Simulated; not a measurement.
## MnB$_{5}$ (R-3m) at 2 levels of theory

One geometry, relaxed with PBE; plane waves with PAW potentials, scalar-relativistic. Collinear spin, ending at 1.9 μB a primitive cell. Gaps are the least over mesh and band path; pressure is positive in compression.

Space group R-3m:H (No. 166). a = 2.922 Å, b = 2.922 Å, c = 18.061 Å, α = 90.00°, β = 90.00°, γ = 120.00°
```tsv
atom	site	symmetry	x	y	z
Mn	3a	-3m	0.0000	0.0000	0.0000
B	3b	-3m	0.6667	0.3333	0.8333
B	6c	3m	0.6667	0.3333	0.9224
B	6c	3m	0.3333	0.6667	0.9060
```

```tsv
level	cutoff (eV)	k mesh	gap (eV)	pressure (GPa)	largest moment (μB)
PBE	420	12×12×12	0	0.0	1.84
```

Q: What comes out on the same cell with r2SCAN?

A:
```csv
level,cutoff (eV),k mesh,gap (eV),pressure (GPa),largest moment (μB)
r2SCAN,500,12×12×12,0,3.3,2.58
```

The state reached may not be the lowest one.

The cell was found from a proposed guess, not taken from experiment.

Time and hardware: 4 of the runs behind this (inputs of 6 atoms) needed 1.8 to 8.7 min of wall time each, on one thread of AMD EPYC (Zen 3). The hosts were shared with other jobs. The program was a development build.
